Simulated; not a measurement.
Ga2AsP as one 4-atom ordering (P3m1) on the wurtzite lattice at its r2SCAN geometry, in a PAW code. The base run uses PBE on a modest mesh; each further run changes one setting, sensibly or not. Doubtful ones may also carry a cap on iterations. All numbers are computed, and spin polarisation is off unless an edit sets a moment.

Base input:
```yaml
crystal:
  lattice:
    - [3.9183897704, 0.0, 0.0]
    - [-1.9591948852, 3.3934250831, 0.0]
    - [0.0, 0.0, 6.4588142234]
  atoms:
    - { symbol: P, position: [0.6666666667, 0.3333333333, -0.0001326267] }
    - { symbol: As, position: [0.3333333333, 0.6666666667, 0.4988408442] }
    - { symbol: Ga, position: [0.6666666667, 0.3333333333, 0.6329185593] }
    - { symbol: Ga, position: [0.3333333333, 0.6666666667, 0.1183732232] }
kpoints:
  mp_grid: { grid: [6, 6, 4] }
hamiltonian:
  xc: pbe
scf:
  occupations: { method: fixed }
  n_extra_bands: 5
output:
  forces: true
  stress: true
  eigenvalues: true
  write_density: true
  write_potential: true
  elf: true
  volumetric_format: npy
```

Base results:
```
Basis set: ecut = 420 eV, 1713 PW (Γ)
Symmetry: 6 space group operations
Space group: P3m1 (ITA 156)
k-points: 24 of 144 (time reversal used)
SCF converged after 7 iterations
Free energy (F): -13179.290772 eV
Fermi energy:    7.812759 eV
--- Forces (eV/Å), atoms counted from 1 ---
  atom   1  P       0.00000      0.00000      0.01659
  atom   2  As      0.00000      0.00000    -0.02511
  atom   3  Ga      0.00000      0.00000      0.05057
  atom   4  Ga      0.00000      0.00000    -0.04205
--- Stress (GPa, compression-positive) ---
        2.618300       0.000000       0.000000
        0.000000       2.618300       0.000000
        0.000000       0.000000       2.553785
  P = ⅓ Tr σ = 2.5968 GPa (25.968 kbar)
--- Band table (eV; the first three rows and the last of 24) ---
  k-point 0: bands = […, 0.9931, 6.4052, 6.4052, 7.5273, 7.8128, 7.8128, 8.7025, 8.9011, 11.2607, 11.2607, …]
  k-point 1: bands = […, 1.7866, 5.7704, 6.5250, 6.5250, 7.6049, 7.6049, 8.9105, 9.9706, 11.4708, 11.4708, …]
  k-point 2: bands = […, 3.4478, 3.7192, 6.7064, 6.7064, 7.3416, 7.3416, 9.2673, 9.7577, 11.8393, 11.8393, …]
  k-point 23: bands = […, 0.9217, 1.1126, 3.6916, 3.9650, 5.8453, 6.1137, 9.8499, 10.1184, 12.4469, 12.5395, …]
```
The gap over this mesh is 0.890 eV.

Command: `dft run input.yaml --threads 4 --pin off --max-ram 3686MiB --backend cpu --events-out ev --progress --plain --runs-dir out`.

Q: Predict the outcome of this edit.
```yaml
scf:
  convergence: { dr2_threshold: 1.0 }
  max_iter: 69
```

A: It converges in 6 iterations against the base's 7. Even so loose a threshold leaves the results unchanged here, which can't be counted on.
```
Warning: scf.convergence.dr2_threshold = 1e0 eV is looser than this run's default, which is 1e-7 eV or tighter. The error in the forces grows as the threshold's square root, so leave the key out unless less accurate forces are enough
WARN: a fill by count may have filled part of one level: at k-index 0 the highest filled band, 7.812848 eV, and the lowest empty band, 8.702595 eV, stand 8.897e-1 eV apart, within the solve's uncertainty, 1.000e0 eV. […]
```

Q: These lines are set or replaced. What follows?
```yaml
accuracy: low
```

A: Energy, stress and gap stay within 1 meV an atom, 0.1 GPa and 0.005 eV of the base. The result hardly depends on this setting here.

Q: The input is altered as follows. How does the run end?
```yaml
crystal:
  symmetry: { detect: false }
```

A: It converges in 7 iterations, as the base does, on 76 k points in place of 24. The result is the base's, as it should be for a key that only affects how the solution is found.

Q: These lines are set or replaced. What follows?
```yaml
kpoints:
  mp_grid: { grid: [6, 6, 4], shift: [0, 0, 0.5] }
```

A: The free energy moves by -0.1 meV an atom, the mean stress by +0.03 GPa and the gap on the mesh by +0.125 eV (to 1.015). The gap changes mostly because other points are sampled; a mesh that misses a band edge overestimates it.
```
k-points: 20 of 144 (time reversal used)
SCF converged after 7 iterations
Free energy (F): -13179.291239 eV
Fermi energy:    7.755021 eV
--- Forces (eV/Å), atoms counted from 1 ---
  atom   1  P       0.00000      0.00000      0.01839
  atom   2  As      0.00000      0.00000    -0.02116
  atom   3  Ga      0.00000      0.00000      0.04755
  atom   4  Ga      0.00000      0.00000    -0.04478
--- Stress (GPa, compression-positive) ---
        2.624687       0.000000       0.000000
        0.000000       2.624687       0.000000
        0.000000       0.000000       2.622540
  P = ⅓ Tr σ = 2.6240 GPa (26.240 kbar)
--- Band table (eV; the first three rows and the last of 20) ---
  k-point 0: bands = […, 1.2088, 6.4372, 6.4372, 6.8564, 7.7550, 7.7550, 8.7701, 9.4402, 11.3166, 11.3166, …]
  k-point 1: bands = […, 2.6021, 4.6599, 6.6418, 6.6418, 7.4304, 7.4304, 9.1181, 9.9145, 11.6887, 11.6887, …]
  k-point 2: bands = […, 1.3269, 4.7338, 5.4489, 5.9613, 7.0671, 7.3681, 9.6955, 10.2164, 11.6908, 11.9269, …]
  k-point 19: bands = […, 0.9850, 1.1762, 3.5053, 4.1975, 5.6337, 5.8599, 10.2185, 10.4445, 11.5180, 13.4941, …]
```

Q: The input is altered as follows. How does the run end?
```yaml
hamiltonian:
  xc: lda
```

A: The mean stress moves by -5.21 GPa and the gap on the mesh by -0.158 eV (to 0.732). It's another functional on the same cell, so totals aren't comparable.
```
SCF converged after 7 iterations
Free energy (F): -12914.941100 eV
Fermi energy:    7.527060 eV
--- Forces (eV/Å), atoms counted from 1 ---
  atom   1  P       0.00000      0.00000      0.00339
  atom   2  As      0.00000      0.00000      0.01680
  atom   3  Ga      0.00000      0.00000    -0.00937
  atom   4  Ga      0.00000      0.00000    -0.01081
--- Stress (GPa, compression-positive) ---
       -2.584246       0.000000       0.000000
        0.000000      -2.584246       0.000000
        0.000000       0.000000      -2.657512
  P = ⅓ Tr σ = -2.6087 GPa (-26.087 kbar)
--- Band table (eV; the first three rows and the last of 24) ---
  k-point 0: bands = […, 0.6428, 6.1244, 6.1244, 7.2447, 7.5271, 7.5271, 8.2593, 8.3963, 10.8980, 10.8980, …]
  k-point 1: bands = […, 1.4390, 5.4284, 6.2466, 6.2466, 7.3146, 7.3146, 8.4720, 9.5147, 11.1117, 11.1117, …]
  k-point 2: bands = […, 3.0949, 3.3816, 6.4350, 6.4350, 7.0425, 7.0425, 8.8350, 9.3085, 11.4835, 11.4835, …]
  k-point 23: bands = […, 0.5614, 0.7596, 3.3711, 3.6375, 5.5615, 5.8168, 9.4413, 9.7207, 12.0356, 12.1350, …]
```

Spin-orbit coupling is left out.

Time and hardware: 6 timed runs behind this (inputs of 4 atoms) needed 2 to 6.1 s of wall time each (median 2.2 s), on 4 threads (processor not recorded). Among them: PBE single point, 2.8 s. The program was a development build.
